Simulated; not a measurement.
A trial cell of ZrC4, before relaxation:

```cif
data_structure
_symmetry_space_group_name_H-M 'Immm'
_symmetry_Int_Tables_number 71
_cell_length_a 3.4168
_cell_length_b 5.3531
_cell_length_c 6.1900
_cell_angle_alpha 90.000
_cell_angle_beta 90.000
_cell_angle_gamma 90.000
_cell_volume 113.22
loop_
_atom_site_label
_atom_site_type_symbol
_atom_site_symmetry_multiplicity
_atom_site_Wyckoff_symbol
_atom_site_fract_x
_atom_site_fract_y
_atom_site_fract_z
_atom_site_occupancy
Zr1 Zr 2 a 0.00000 0.00000 0.00000 1
C1 C 8 l 0.00000 0.20320 0.34055 1
```

Computed with DFT PBE, scalar-relativistic, plane waves, PAW. Cutoff 420 eV, Gaussian smearing, Γ-centred meshes. Cell and atoms relax first on a coarse mesh and then on a finer one. In between, the cell is made exact in the group found at 0.06 Å. In metals the finer mesh still leaves noise of several meV/atom or more. The steps can't lower the symmetry of their start. No spin polarisation in the relaxation; trial moments died out in a coarse test.

A guess keeps its type if space group and coordination stay and the shape of the cell changes little (axis ratios within about 15 %, angles within 6°); the volume may change.

Question: Does it keep its structure type, or change into something else?

Answer: It doesn't keep its type. The symmetry stays Immm (No. 71). The volume per atom grows by 12.3 %, from 11.3 to 12.7 Å³. The shortest distance goes from 1.97 Å (C–C) to 1.27 Å (C–C). Counting neighbours within 15 % of an atom's shortest distance, the start has C 4, Zr 12 and the end C 1, Zr 4. In detail, at the end Zr is surrounded by 4 C at 2.35 Å and 8 C at 2.71 Å; C has 1 C at 1.27 Å, 1 Zr at 2.35 Å, 2 C at 2.51 Å and 2 Zr at 2.71 Å.

```cif
data_structure
_symmetry_space_group_name_H-M 'P 1'
_symmetry_Int_Tables_number 1
_cell_length_a 4.4154
_cell_length_b 4.4154
_cell_length_c 4.4154
_cell_angle_alpha 120.827
_cell_angle_beta 110.753
_cell_angle_gamma 97.656
_cell_volume 63.59
loop_
_atom_site_label
_atom_site_type_symbol
_atom_site_fract_x
_atom_site_fract_y
_atom_site_fract_z
_atom_site_occupancy
Zr1 Zr 0.00000 0.00000 0.00000 1
C1 C 0.87028 0.24398 0.62630 1
C2 C 0.38231 0.75602 0.62630 1
C3 C 0.12972 0.75602 0.37370 1
C4 C 0.61769 0.24398 0.37370 1
```

The last run used a 12×12×12 mesh for its 5-atom cell and Gaussian smearing of 0.10 eV. A structure relaxed within its symmetry needn't be a true minimum. Another cell of ZrC4 relaxed alike, in P4/mmm, lies 45 meV/atom lower, so this cell isn't the stable form at this level.

Wall-clock times, where recorded: PBE single point (2 runs, 5 atoms), 2.3 to 11 s each; PBE cell relaxation (3 runs, 5 to 10 atoms), 66 s to 2.6 min each. They ran on one thread of Arm Neoverse V2. Launch command: `dft run input.yaml --threads 1 --pin off --max-ram 2560MiB --backend cpu --events-out ev --progress --plain --runs-dir out`. Each time covers all that its run computed. The hosts were shared with other jobs. The program was a development build.
